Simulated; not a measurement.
All numbers below come from DFT PBE, scalar-relativistic, plane waves, PAW. All cells share a 420 eV cutoff and Γ-centred k meshes spaced at most about 0.3 Å⁻¹ (about 0.25 or finer for metals, 2π included). No spin polarisation.

These are static total energies at zero pressure.

Question: Order these relaxed structures of Hf2Cl5 by energy, lowest first, with the energy over the lowest of them.
A.

Space group P2/m (No. 10). a = 5.291 Å, b = 4.979 Å, c = 7.531 Å, α = 90.00°, β = 101.65°, γ = 90.00°
| atom | site | symmetry | x | y | z |
| --- | --- | --- | --- | --- | --- |
| Hf | 2m | m | 0.3680 | 0.0000 | 0.1531 |
| Cl | 2n | m | 0.3368 | 0.5000 | 0.1697 |
| Cl | 2m | m | 0.8632 | 0.0000 | 0.1781 |
| Cl | 1g | 2/m | 0.5000 | 0.0000 | 0.5000 |

B.

Space group C2/m (No. 12). a = 15.927 Å, b = 3.181 Å, c = 7.136 Å, α = 90.00°, β = 91.84°, γ = 90.00°
```tsv
atom	site	symmetry	x	y	z
Hf	4i	m	0.0521	0.5000	0.3128
Cl	4i	m	0.4176	0.5000	0.3889
Cl	4i	m	0.3283	0.5000	0.7650
Cl	2a	2/m	0.0000	0.0000	0.0000
```

C.

Space group C2/m (No. 12). a = 7.430 Å, b = 13.624 Å, c = 4.349 Å, α = 90.00°, β = 106.98°, γ = 90.00°
| atom | site | symmetry | x | y | z |
| --- | --- | --- | --- | --- | --- |
| Hf | 4i | m | 0.3600 | 0.0000 | 0.1801 |
| Cl | 2a | 2/m | 0.0000 | 0.0000 | 0.0000 |
| Cl | 8j | 1 | 0.6561 | 0.1126 | 0.3279 |

Answer: C (0 meV/atom), A (27 meV/atom), B (93 meV/atom). Counting Cl atoms around Hf (those within 1.25 times the shortest such distance or 1.15 times the sum of covalent radii, 1.27 where that leaves under three): C has Hf 7; A has Hf 6; B has Hf 8. All come from invented guesses.

For metals, differences of a few meV/atom aren't resolved. Weakly bound directions are ill-defined at this level, which has no dispersion term (C2/m at 30.1 Å³/atom, C2/m at 25.8 Å³/atom), and this can change margins and order among such cells. These runs have no spin–orbit coupling, which can matter for Hf. In C2/m at 30.1 Å³/atom, P2/m, C2/m at 25.8 Å³/atom an odd number of electrons in the primitive cell allows no gap without spin; a larger cell or a magnetic state could open one. A magnetic state wasn't ruled out in cells without spin, among them C2/m at 30.1 Å³/atom, P2/m, C2/m at 25.8 Å³/atom. Cells relaxed within their symmetry can be saddle points. Some candidate types were left out of the draw beforehand, so a known form may be missing.
